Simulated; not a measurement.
A series in temperature on La₂S₃

Harmonic vibrational free energy, entropy and heat capacity at constant volume, per atom, from the force constants of a q mesh, imaginary modes left out; plane waves with PAW datasets, Gamma-centred k mesh. The results are calculated, by an electronic-structure code.

Structure of every row (space group P-3m1, No. 164):
```
La2S3
1.0
      4.6537     0.0000     0.0000
     -2.3269     4.0302     0.0000
      0.0000     0.0000     7.1682
La S
2 3
Direct
  0.33333 0.66667 0.24042
  0.66667 0.33333 0.75958
  0.33333 0.66667 0.64740
  0.66667 0.33333 0.35260
  0.00000 0.00000 0.00000
```

Settings of every row: functional PBE; dispersion none; spin none; wave cutoff 420 eV; k mesh 6x6x4; occupations fixed; smearing width 0 eV; pressure 0 GPa; phonon method linear response; q mesh 2x2x1.

Limits: coarse q mesh; phonon interpolation lacks quadrupole term; the cell comes from a prototype or a list of computed structures and needn't be the stable phase.

```
row  temperature (K)  phonon entropy (kB/atom)  phonon heat capacity (kB/atom)  phonon free energy (meV/atom)
  1              200                     3.193                           2.636                            3.5
  2              300                     4.305                           2.826                          -29.1
  3              400                     5.129                           2.899                          -69.9
  4              500                      5.78                           2.935                           -117
  5              600                     6.317                           2.954                         -169.2
  6              700                         ?                               ?                              ?
  7              800                      7.17                           2.974                         -285.7
  8              900                     7.521                           2.979                         -349.1
  9             1000                     7.835                           2.983                         -415.3
```

Question: what phonon entropy and phonon heat capacity should row 6 give?

Worked fit of phonon entropy. Entropy rises as the heat capacity times the change of ln T, so take t = ln(T / 300 K). The shown rows have t = -0.4055, 0, 0.2877, 0.5108, 0.6931, 0.9808, 1.0986, 1.204. Least squares give phonon entropy = 4.3143 + 2.81555 × t + 0.09403 × t² kB/atom; a straight line predicts inner rows, each left out in turn, worse (root mean square 0.023 against 0.007 kB/atom). The rows lie off it by 0.005, -0.009, -0.003, 0.003, 0.006, 0.004, 0.000, -0.006 (root mean square 0.0051 kB/atom), a smooth pattern that one more power would take up: the form is only approximate. The slope at t = 0, 2.82 kB/atom, estimates the heat capacity at 300 K. The withheld row has t = 0.8473, so the fit gives 4.3143 + 2.81555 × (0.8473) + 0.09403 × (0.8473)² = 6.767 kB/atom.

The calculation gave 6.774 kB/atom. The fit lies 0.007 kB/atom (0.15 % of the column's range) below it; its largest miss of a shown row is 0.009 kB/atom.

Worked fit of phonon heat capacity. At high temperature a harmonic heat capacity falls short of its limit by a term in 1/T², so take t = (100 K / T)². The shown rows have t = 0.25, 0.11111, 0.0625, 0.04, 0.02778, 0.01562, 0.01235, 0.01. Least squares give phonon heat capacity = 2.9994 − 1.6486 × t + 0.781 × t² kB/atom; a straight line predicts inner rows, each left out in turn, worse (root mean square 0.0045 against 0.00036 kB/atom). All shown rows lie on it to the printed digit. The constant, 2.9994 kB/atom, is to be held against the harmonic limit of 3 k_B an atom. The withheld row has t = 0.02041, so the fit gives 2.9994 − 1.6486 × (0.02041) + 0.781 × (0.02041)² = 2.966 kB/atom.

The calculation gave 2.966 kB/atom. The fit meets it to the printed digit.

The other values of row 6: phonon free energy -225.6 meV/atom.

The PBE phonon run behind this took 6.2 min on one thread of Arm Neoverse V2, with a peak memory of 1.1 GiB. The command was `dft run input.yaml --threads 1 --pin off --max-ram 2560MiB --backend cpu --events-out ev --progress --plain --runs-dir out`. The host was shared with other jobs. The program was a development build.
